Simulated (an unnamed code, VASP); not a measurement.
# Cross-check of C (start site: C_i (10-fold void)) between VASP and the unnamed code

Wanted: the spread between two codes on one cell, functional and k mesh. The cell is taken from a series of runs on this material, whose earlier steps may have relaxed, scaled, displaced or heated it; both programs get it as it stands.

Main program and level: unnamed code; plane waves, with VASP 6.6.1 beside it; r2SCAN.

## Step 1: Set-up

The cell holds 129 atoms: 129 C. Its edges and angles: a = 10.052 Å, b = 10.052 Å, c = 10.052 Å, α = 60.0°, β = 60.0°, γ = 60.0°. It derives from C (C (Fd-3m)). Nearest the centre at fractional (0.188, 0.688, 0.688): C129 at 1.12 Å, C55 at 1.49 Å, C63 at 1.50 Å, C61 at 1.60 Å, C31 at 1.60 Å, C54 at 1.81 Å, C32 at 1.81 Å, C30 at 1.83 Å. The cell carries charge +2.

## Step 2: unnamed code: single point, r2SCAN

The unnamed code runs on its default PAW (the set named soft_2) files.

A single point takes one fixed geometry, so differences don't come from the geometry; what else differs is listed under the comparison.

Contents of input.yaml:

```yaml
crystal:
  checkpoint: "../qp2_M2.relax.run"
  host: checkpoint
total_charge: 2
basis:
  ecutwfc: 500
  xc_grid: 2
hamiltonian:
  xc: r2scan
kpoints:
  mp_grid: { grid: [2, 2, 2], shift: [0.5, 0.5, 0.5] }
magnetization:
  spin_polarized: true
  initial_magnetization: 2
  spin_locking: { lock_magnetization: hard }
scf:
  occupations: { method: fermi_dirac, width: 0.01 }
  max_iter: 80
output:
  forces: true
  eigenvalues: true
  charged_corrections:
    epsilon: 5.87
    static_epsilon: 5.87
    defect_position: [0.1875, 0.6875, 0.6875]
  eigenstates: { localisation: true }
  populations: true
  efg: {}
checkpoint:
  write: "../qp2_M2.r2scan.run"
  compress: false
  write_wavefunctions: false
  write_every: 100000
```

The run is started by

```
$ dft run input.yaml --threads 8 --pin off --max-ram 22609MiB --backend cpu --events-out ev --progress --plain --runs-dir out
```

Numbers of over 12 decimals in the logs are rounded to 6 here.

The log of the run:

```text
Warning: This run holds its total moment fixed (magnetization.spin_locking.lock_magnetization: hard) and mixes its density by anderson or broyden (scf.mixing.algorithm, typed or taken by auto). Slabs with a fixed moment have converged under broyden above another state at the same moment, at the default mixing steps and at smaller ones, and under scf.lower_state_search: standard, light or off a state that such a mixer [...]
crystal.checkpoint: the structure is that of <dir>, a `relax` run, at its step 14: its result, under pbesol at a charge of 2 e; 129 atoms read, 0 with a starting moment; this deck's functional is r2scan; no density is read with it (checkpoint.read); crystal.structure_sha256 for this input is
Engine: dft, aarch64-unknown-linux-gnu
Pseudopotentials: kind: paw
Pseudopotential: C, paw, valence charge 4, recommended cutoff 500 eV (meta_gga), C.paw
Functional definition: r2SCAN
  parameter k0 = 0.174
  parameter k1 = 0.065
  parameter a1 = 4.9479
  exchange = r2scan_x(k0 = k0, k1 = k1, a1 = a1)
  correlation = r2scan_c
Crystal: 129 atoms, lattice volume = 718.125 Å³
Basis set: ecut = 500 eV, 18149 PW (Γ), exchange–correlation on 150×150×150 points (8 copies of the dense FFT grid, shifted against one another)
Bands: 387, of which v1, the nominal top of the filled ones, is band 257 counted from 1 (256 counted from 0)
Symmetry: 1 space group operations
Space group: P1 (ITA 1), of the structure as read, at distance tolerance 9.0e-5 Å
Magnetic group: BNS 1.1 (UNI 1), of the structure as read, at distance tolerance 9.0e-5 Å
k-points: 4 of 8 (time reversal used)
Non-local potential: C, projectors of the file, l = 0: 2, l = 1: 2, l = 2: 1
PAW form: soft (Blöchl's): semilocal exchange-correlation on the pseudo side does not see the compensation charge
PAW frozen core: C, regenerated for the run's functional (the file was generated under x = pbe(κ = 0.804, μ = 0.219515), c = pbe(β = 0.066725))
PAW one-centre angular grid: C, 302 points (default); XC on 239 of its mesh's 2573 points in the sphere
Initial density: superposition of atomic densities (chi_scale 0.1, normalization cell)
Starting moments: Σ|m| = 2 μB on 129 of 129 sites
Initial wavefunctions: pseudopotential atomic-orbital guess
Functional: x = r2scan, c = r2scan; τ floored in thin density (d = 2e-4 eV/Å³)
SCF iter   1: F=—  HF=-32479.029683 eV  |F-HF|=—  |Δ(HF+E_count)|=         —  Δρ=7.13e-2 (↑7.13e-2 ↓7.06e-2)  dr2=1.01e2  dr2_τ=7.82e0  dr2_m=1.91e-1  M=2.000 μB ∫|m|=2.001 μB  β_m=1.20  ethr=3.10e-3  ⟨swp⟩=6.0  Hψ=13280  notcnv=0  defer=383
preconditioner: auto → Resta (q_TF=auto, 2.580 Å⁻¹)  ε∞=4.0  [insulator: Δε(μ)=0.070 eV  Ē_g=18.216 eV  σ=0.010 eV  W_gap=0.94  n_scr=180 (ndim 8)  ℏωp=31.4 eV  f_vac=0.000  D(μ)=1.42/eV (n_scr^D=0)  ε∞_Penn≈4.0]
spin=Collinear: Resta preconditioning applied to the charge; magnetization (m = ρ↑ − ρ↓) channel mixes plain (no charge-response kernel on spin).
SCF iter   2: F=—  HF=-32473.305463 eV  |F-HF|=—  |Δ(HF+E_count)|=    5.72e0  Δρ=5.20e-2 (↑5.20e-2 ↓5.20e-2)  dr2=5.48e1  dr2_τ=2.78e-1  dr2_m=3.80e-3  M=2.000 μB ∫|m|=2.109 μB  β_m=1.20  ethr=3.10e-3  ⟨swp⟩=2.5  Hψ=5676  notcnv=0  defer=996  κ⁻¹=1.0e0(r=1)
SCF iter   3: F=—  HF=-32467.747598 eV  |F-HF|=—  |Δ(HF+E_count)|=    5.56e0  Δρ=2.10e-2 (↑2.09e-2 ↓2.10e-2)  dr2=9.44e0  dr2_τ=5.14e-2  dr2_m=4.48e-3  M=2.000 μB ∫|m|=2.183 μB  β_m=1.20  ethr=3.10e-3  ⟨swp⟩=2.1  Hψ=4678  notcnv=0  defer=998  κ⁻¹=2.0e-1(r=2)
SCF iter   4: F=—  HF=-32466.260677 eV  |F-HF|=—  |Δ(HF+E_count)|=    1.49e0  Δρ=4.70e-3 (↑4.58e-3 ↓4.70e-3)  dr2=2.42e-1  dr2_τ=5.91e-3  dr2_m=7.16e-4  M=2.000 μB ∫|m|=2.157 μB  β_m=1.20  ethr=1.84e-3  ⟨swp⟩=3.2  Hψ=4198  notcnv=0  defer=998  κ⁻¹=1.2e-3(r=3)
SCF iter   5: F=—  HF=-32466.669716 eV  |F-HF|=—  |Δ(HF+E_count)|=   4.09e-1  Δρ=2.08e-3 (↑2.08e-3 ↓1.91e-3)  dr2=3.61e-2  dr2_τ=1.18e-3  dr2_m=1.04e-3  M=2.000 μB ∫|m|=2.133 μB  β_m=1.20  ethr=4.71e-5  ⟨swp⟩=3.0  Hψ=4217  notcnv=0  defer=998  κ⁻¹=4.4e-4(r=4)
SCF iter   6: F=—  HF=-32466.727675 eV  |F-HF|=—  |Δ(HF+E_count)|=   5.80e-2  Δρ=6.39e-4 (↑6.39e-4 ↓6.14e-4)  dr2=5.15e-3  dr2_τ=1.26e-4  dr2_m=1.52e-4  M=2.000 μB ∫|m|=2.135 μB  β_m=1.20  ethr=7.02e-6  ⟨swp⟩=2.6  Hψ=4206  notcnv=0  defer=998  κ⁻¹=1.1e-4(r=5)
SCF iter   7: F=—  HF=-32466.728899 eV  |F-HF|=—  |Δ(HF+E_count)|=   1.22e-3  Δρ=3.57e-4 (↑3.57e-4 ↓2.57e-4)  dr2=1.66e-3  dr2_τ=3.24e-5  dr2_m=1.03e-4  M=2.000 μB ∫|m|=2.139 μB  β_m=1.20  ethr=1.00e-6  ⟨swp⟩=2.5  Hψ=4177  notcnv=0  defer=998  κ⁻¹=2.5e-5(r=6)
[...]
k-point 3 ↓: bands = [... 253 lower, 12.3932, 12.5003, 12.9528, 13.1258, 15.4106, 16.0915, 18.4299, 18.6109, ... 126 higher]
--- Löwdin populations: 129 sites ---
  site symbol       q [e]    m [muB]
     0      C      3.9722     0.0079
     1      C      3.9715     0.0088
     2      C      3.9715     0.0096
     3      C      3.9718     0.0087
     4      C      3.9722     0.0084
     5      C      3.9750     0.0085
     6      C      3.9672     0.0070
     7      C      3.9733     0.0090
     8      C      3.9716     0.0087
     9      C      3.9724     0.0081
    10      C      3.9715     0.0089
    11      C      3.9736     0.0085
    12      C      3.9687     0.0065
    13      C      3.9732     0.0102
    14      C      3.9688     0.0063
    15      C      3.9734     0.0090
    16      C      3.9757     0.0073
    17      C      3.9885     0.0083
    18      C      3.9684     0.0080
    19      C      3.9730     0.0097
    20      C      3.9686     0.0066
    21      C      3.9746     0.0096
    22      C      3.9691     0.0175
    23      C      3.9601     0.0350
[...]
121      C      3.9691     0.0065
   122      C      3.9718     0.0085
   123      C      3.9712     0.0097
   124      C      3.9717     0.0082
   125      C      3.9715     0.0096
   126      C      3.9731     0.0091
   127      C      3.9682     0.0063
   128      C      3.8368     0.4284
  spilling = 0.003902 (of n_electrons = 514.000000)
```

Elapsed: 4.6 min, on 8 threads of Arm Neoverse V2, shared host; peak memory 12 GiB.

## Step 3: VASP: single point, r2SCAN

The same cell, functional, mesh and smearing now go to VASP, with its own data sets.

Lines of VASP's logs that name or quote its potential files are left out.

Contents of INCAR:

```
SYSTEM = C
PREC = Accurate
ENCUT = 580
EDIFF = 1E-06
NELM = 200
ISMEAR = -1
SIGMA = 0.01
LREAL = Auto
ALGO = Normal
METAGGA = R2SCAN
LASPH = .TRUE.
NELECT = 514
NBANDS = 347
ISPIN = 2
MAGMOM = 0.01 0.01 0.01 0.01 0.01 0.01 0 0.01 0.01 0.01 0.01 0.01 0 0.01 0 0.01 0 0.01 0.01 0.01 0 0.01 0.01 0.02 0 0.01 0.01 0.01 0.01 0.01 0.01 0.01 0.01 0 0.01 0.01 0.01 0.01 0 0.01 0 0.02 0.01 0.01 0 0.01 0.01 0.01 0.01 0 0 0 0 0 0.01 0.14 0 0 0.01 0 0.01 0.02 0.01 0.01 0.01 0 0.01 0.01 0.01 0.01 0.01 0 0.01 0.01 0.01 0.01 0.01 0.01 0 0 0.01 0 0.01 0 0.01 0.01 0.01 0.02 0.01 0 0.01 0 0 0.01 0 0 0.01 0.01 0.01 0.01 0.01 0.01 0.01 0 0.01 0.01 0.01 0.01 0.01 0.01 0 0.01 0.01 0 0.01 0.01 0.01 0.01 0.01 0.01 0.01 0 0.01 0.01 0.01 0.01 0.01 0 0.15
LORBIT = 11
LWAVE = .FALSE.
LCHARG = .FALSE.
ISIF = 2
ISYM = 0
NUPDOWN = 2
GGA_COMPAT = .FALSE.
LMIXTAU = .TRUE.
```

Contents of POSCAR:

```
C
1.0
    0.0000000000      7.1076060000      7.1076060000
    7.1076060000      0.0000000000      7.1076060000
    7.1076060000      7.1076060000      0.0000000000
C
129
Direct
    0.9995194327      0.0005545006      0.9985396354
    0.0617513699      0.0629580443      0.0610811348
[... 2 atom lines left out ...]
    0.9968987844      0.0034389619      0.4977072365
    0.0598780710      0.0658475246      0.5597181464
    0.9955063776      0.0051084701      0.7475047939
[... 9 atom lines left out ...]
    0.9986177013      0.5009731603      0.9980031245
    0.0650551820      0.5611634716      0.0596105185
[... 3 atom lines left out ...]
    0.0593864907      0.5642591908      0.5602447729
    0.9937102206      0.5021758971      0.7482540417
    0.0493513083      0.5664639141      0.8098028444
    0.0013900056      0.7506773545      0.9963209230
    0.0624620506      0.8122427035      0.0604516035
[... 2 atom lines left out ...]
    0.9970483785      0.7525640336      0.4975228748
    0.0587391312      0.8159673000      0.5590802487
    0.9924281124      0.7553826753      0.7468900479
    0.0536163752      0.8214574415      0.8079213356
[... 2 atom lines left out ...]
    0.2480482669      0.0025302271      0.2475980125
[... 1 atom line left out ...]
    0.2476310289      0.0063739438      0.4943340948
[... 1 atom line left out ...]
    0.2487783620      0.0011070901      0.7483732202
[... 1 atom line left out ...]
    0.2481100430      0.2514799426      0.0005631825
[... 5 atom lines left out ...]
    0.2477818713      0.2524125611      0.7494295865
    0.3090652239      0.3173987147      0.8120895754
    0.2548586346      0.4825493604      0.0204165009
[... 3 atom lines left out ...]
    0.2467746876      0.5022857808      0.4964644198
    0.3078969158      0.5670512117      0.5542025307
    0.2303620196      0.5075605853      0.7401928427
    0.3564048781      0.5184186485      0.8570825413
    0.2491125935      0.7489347652      0.9980926505
[... 1 atom line left out ...]
    0.2482087933      0.7518608315      0.2471329514
    0.3105743777      0.8152529792      0.3081133952
    0.2463082628      0.7559239492      0.4930423626
    0.3093576384      0.8243346635      0.5496731248
    0.2386574990      0.7732505160      0.7309397152
    0.3115041408      0.8117644928      0.8093249114
[... 13 atom lines left out ...]
    0.5601515321      0.3145089239      0.5628349515
    0.4977035509      0.2542254499      0.7497662035
[... 5 atom lines left out ...]
    0.4959450312      0.5020211488      0.5019499387
    0.5593106690      0.5637514857      0.5654782735
    0.5200365499      0.4911737588      0.7556759870
[... 3 atom lines left out ...]
    0.4981840745      0.7518175392      0.2489798543
[... 1 atom line left out ...]
    0.4972212045      0.7528559097      0.4993204616
[... 1 atom line left out ...]
    0.4997177402      0.7503043223      0.7487175227
[... 7 atom lines left out ...]
    0.7465813357      0.0034072712      0.7488176561
[... 17 atom lines left out ...]
    0.7483842651      0.7516397631      0.9987878767
[... 5 atom lines left out ...]
    0.7469011784      0.7524623006      0.7486580838
    0.8077648631      0.8159252798      0.8108584787
    0.2657832878      0.6095848893      0.7666072677
```

Contents of KPOINTS:

```
Points of the shifted mesh
8
Reciprocal
 0.2500000000  0.2500000000  0.2500000000 1
 0.2500000000  0.2500000000  0.7500000000 1
 0.2500000000  0.7500000000  0.2500000000 1
 0.2500000000  0.7500000000  0.7500000000 1
 0.7500000000  0.2500000000  0.2500000000 1
 0.7500000000  0.2500000000  0.7500000000 1
 0.7500000000  0.7500000000  0.2500000000 1
 0.7500000000  0.7500000000  0.7500000000 1
```

PAW data sets: C (PBE family, release 64).

The run is started by

```
$ export OMP_NUM_THREADS=3
$ mpirun -np 1 vasp_std
```

The log of the run:

```text
[banner, memory and clock lines left out]
running    1 mpi-ranks, on    1 nodes
[...]
Offloading initialized ...    1 GPUs detected
[...]
|                                                                             |
|               ----> ADVICE to this user running VASP <----                  |
|                                                                             |
|     You enforced a specific xc type in the INCAR file but a different       |
|     [... a line on the potential file left out ...]
|     I HOPE YOU KNOW WHAT YOU ARE DOING!                                     |
|                                                                             |

 LDA part: xc-table for (None), standard interpolation
 POSCAR, INCAR and KPOINTS ok, starting setup
[...]
entering main loop
       N       E                     dE             d eps       ncg     rms          rms(c)
DAV:   1     0.165662772547E+04    0.16566E+04   -0.30209E+05 11104   0.164E+03
DAV:   2    -0.126387512138E+04   -0.29205E+04   -0.27768E+04 13456   0.309E+02
DAV:   3    -0.142064381919E+04   -0.15677E+03   -0.15499E+03 13792   0.663E+01
DAV:   4    -0.142375785675E+04   -0.31140E+01   -0.30998E+01 13944   0.927E+00
DAV:   5    -0.142382981241E+04   -0.71956E-01   -0.71831E-01 13848   0.134E+00BRMIX: very serious problems
 the old and the new charge density differ
 old charge density:   516.00000 new  514.00000
    0.419E+01
DAV:   6    -0.128325914044E+04    0.14057E+03   -0.18252E+01 12968   0.816E+00    0.308E+01
DAV:   7    -0.127674745348E+04    0.65117E+01   -0.17766E+01 12576   0.715E+00    0.849E+00
DAV:   8    -0.127686975019E+04   -0.12230E+00   -0.70078E-01 13704   0.162E+00    0.362E+00
DAV:   9    -0.127689729918E+04   -0.27549E-01   -0.59490E-02 13312   0.618E-01    0.156E+00
[...]
DAV:  15    -0.127689501269E+04   -0.56389E-05   -0.12099E-05 13320   0.638E-03    0.482E-03
DAV:  16    -0.127689501393E+04   -0.12348E-05   -0.27318E-06  9504   0.288E-03    0.310E-03
DAV:  17    -0.127689501392E+04    0.65095E-08   -0.51802E-07  7528   0.112E-03
   1 F= -.12768950E+04 E0= -.12768947E+04  d E =-.657458E-03  mag=     2.0001
```

Parts of OUTCAR (step 3):

```text
 magnetization (x)
# of ion       s       p       d       tot
------------------------------------------
    1        0.000   0.006   0.000   0.006
    2        0.000   0.007   0.000   0.007
    3        0.000   0.008   0.000   0.008
    4        0.000   0.007   0.000   0.007
    5        0.000   0.007   0.000   0.007
    6        0.000   0.006   0.000   0.007
[...]
127        0.000   0.007   0.000   0.007
  128        0.000   0.005   0.000   0.005
  129        0.023   0.240   0.000   0.263
--------------------------------------------------
tot          0.115   1.349   0.000   1.464
```

SCAN-type functionals tend to overstate the moments of itinerant magnets.

## Step 4: Differences

Known differences besides the potentials themselves: VASP starts from the moments at which the unnamed code ended; VASP keeps PBE cores, the unnamed code makes them for the functional; the cutoff is 500 eV in the unnamed code and 580 eV in VASP (PREC = Accurate, projectors in real space); site moments are counted in spheres of each program's own size. Total energies have different zeros and are not compared.

The two programs side by side:

```csv
quantity,unnamed code,VASP,difference
"total moment, fixed by the input (μB)",2.00,2.00,0.00
moment on C129 (μB),0.15,0.26,-0.12
moment on C56 (μB),0.14,0.25,-0.11
```

Forces on 7 of the 129 atoms, those with the largest forces and the largest differences (eV/Å; atoms numbered as in POSCAR):

```csv
atom,"unnamed code x, y, z","VASP x, y, z"
C42,"0.176, -0.182, -0.026","0.153, -0.184, -0.029"
C49,"-0.047, 0.215, 0.134","0.003, 0.211, 0.102"
C55,"0.129, -0.147, 0.190","0.081, -0.140, 0.158"
C56,"-0.061, -0.879, 0.015","-0.060, -0.797, 0.014"
C62,"0.227, -0.062, -0.035","0.206, -0.062, -0.032"
C87,"0.172, 0.120, 0.053","0.125, 0.116, 0.087"
C129,"-0.095, 0.777, -0.124","-0.095, 0.699, -0.125"
```

The forces differ by 9.5 meV/Å r.m.s., which is 8.8 % of the r.m.s. force of 0.108 eV/Å (both taken over all components). The cell carries a charge of +2 e against a uniform background, so its pressure also hangs on how the neutralising background is counted, and in a defect's cell a gap may be the spacing between its levels. The total moments and the pattern agree; the site moments differ because the programs count them in spheres of different size.

## Step 5: Outcome

```
r.m.s. force difference (single point, r2SCAN) : 9.5 meV/Å
```

The r.m.s. force difference is 9.5 meV/Å (single point, r2SCAN), within the 12 meV/Å picked in this series as the mark of a large difference. How closely two codes agree says nothing of how well the functional describes the real material.

[Lines on the potential files, build, host, timing and source positions are cut from VASP's logs without a mark.]

[Logs are printed without paths, hosts, clocks, repeated set-up lines and the standing remarks that a program may print on its own settings, such as how far it seeks lower states.]

[Hosts, paths, dates, database ids (printed as entryN), source tags and the programs' standing remarks are cut or masked in the printed files.]

[VASP runs that did not converge can be left out without a line of their own.]
